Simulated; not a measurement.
## Which starts lead to the lowest NiF₄ cell?

The calculation used an electronic-structure code, DFT PBE, scalar-relativistic, plane waves, PAW. Each cell gets a short relaxation within its symmetry: 420 eV, a coarse mesh through Γ, smearing of 0.15 eV, at most 16 steps to 0.08 eV/Å and 0.8 GPa. Magnetic atoms start with parallel moments. Energies are free energies per atom, good to about 0.1 eV/atom between metallic cells, end volumes are rough, and groups of ends are read at 0.1 Å.

The candidates are structure types from databases with the species swapped and random cells on Wyckoff sites, with guessed sizes. Not shown: 7 further candidates, unfinished, in doubt or set aside.

```tsv
#	made from	sites	V start (Å³/atom)
1	Be4B cell (P4/nmm)	Ni 2c; F 2a, 2c, 4f	12.1
2	random sites (P6/mmm)	Ni 1b; F 4h	11.6
3	random sites (P6/mmm)	Ni 1a; F 4h	11.0
4	SnF4 cell (I4/mmm)	Ni 2a; F 4e, 4c	9.9
5	VF4 cell (C2/m)	Ni 2a; F 4g, 4i	12.1
6	SnI4 cell (P-43m)	Ni 1a; F 4e	12.3
7	random sites (Fm-3m)	Ni 4b, 4a; F 24e, 8c	12.8
8	random sites (P-62m)	Ni 1b; F 3f, 1a	12.0
9	random sites (P-3m1)	Ni 1b; F 2d, 2c	13.1
10	random sites (Pm-3m)	Ni 1a; F 3d, 1b	13.1
11	Ni4N cell (Pm-3m)	Ni 1b; F 1a, 3c	11.5
12	random sites (Amm2)	Ni 2b; F 8f	13.9
13	Mn4N cell (Pm-3m)	Ni 1a; F 1b, 3c	10.5
14	random sites (P4/mmm)	Ni 1c; F 4o	12.4
15	LuAg4 cell (I4/m)	Ni 2a; F 8h	9.9
16	OsCl4 cell (Cmmm)	Ni 2a; F 4j, 4g	10.2
17	random sites (P4/mmm)	Ni 2g; F 4o, 4o	13.3
18	random sites (P4_2/nmc)	Ni 2a; F 4d, 4c	13.5
19	random sites (P6/mmm)	Ni 1b; F 2d, 2e	12.9
20	random sites (P4mm)	Ni 1a; F 4e	11.8
21	random sites (Pm-3m)	Ni 1b; F 3d, 1a	11.3
```

Question: Rank the ends, and say which starts fall together.

Answer: The lowest end has space group Cmmm (No. 65) and 13.7 Å³/atom; only candidate 5 reaches it. The lowest start before relaxing, candidate 5, is that one. 2 other ends lie within 0.1 eV/atom of it, so the top isn't resolved yet.

```csv
#,E start (eV/atom),E end (eV/atom),end group,V end (Å³/atom),finished,same end as
5,0.02,0.00,Cmmm,13.7,yes,-
16,0.10,0.00,Cmmm,13.8,yes,-
18,0.53,0.02,I4/mmm,12.6,stopped early,-
4,0.12,0.04,I4/mmm,12.8,yes,18
12,3.92,0.12,Cmmm,17.2,stopped early,-
6,0.20,0.12,P-43m,16.5,yes,-
10,0.41,0.29,Pm-3m,10.7,yes,-
11,0.30,0.29,Pm-3m,10.7,yes,10
9,0.87,0.30,P-3m1,14.6,yes,-
19,2.27,0.31,P6/mmm,14.6,stopped early,-
7,0.69,0.31,Pm-3m,11.1,yes,10
15,0.96,0.43,I4/m,11.9,stopped early,-
1,0.72,0.44,P4/nmm,12.0,stopped early,-
14,3.11,0.56,P4/mmm,13.5,stopped early,-
3,2.54,1.02,P6/mmm,13.1,yes,-
2,3.00,1.09,P6/mmm,10.5,stopped early,-
8,3.87,1.14,P6/mmm,12.8,stopped early,-
20,4.24,1.28,P4/mmm,11.7,stopped early,-
13,1.49,1.45,Pm-3m,11.9,yes,-
21,1.46,1.45,Pm-3m,11.8,yes,13
17,12.12,3.05,P4/mmm,19.1,stopped early,-
```

Energies count from the lowest end; groups are read at 0.1 Å. Cells stopped early, at the step cap or the time limit, are upper bounds. Ends are matched loosely, so a merged end can be a slightly distorted copy, and ends listed apart can be strained forms of one structure.

No dispersion correction is applied, so the spacing and binding between layers, chains or molecules are poorly described (Cmmm at 13.7 Å³/atom, Cmmm at 13.8 Å³/atom, P-43m), and this can change margins and order among such cells. No Hubbard U is applied to the 3d shell of Ni. Other magnetic orders may lie lower. The runs shown took about 29 CPU minutes on Arm Neoverse V1, a shared host. Some types were kept out of the candidates beforehand, so the set may lack a known form.
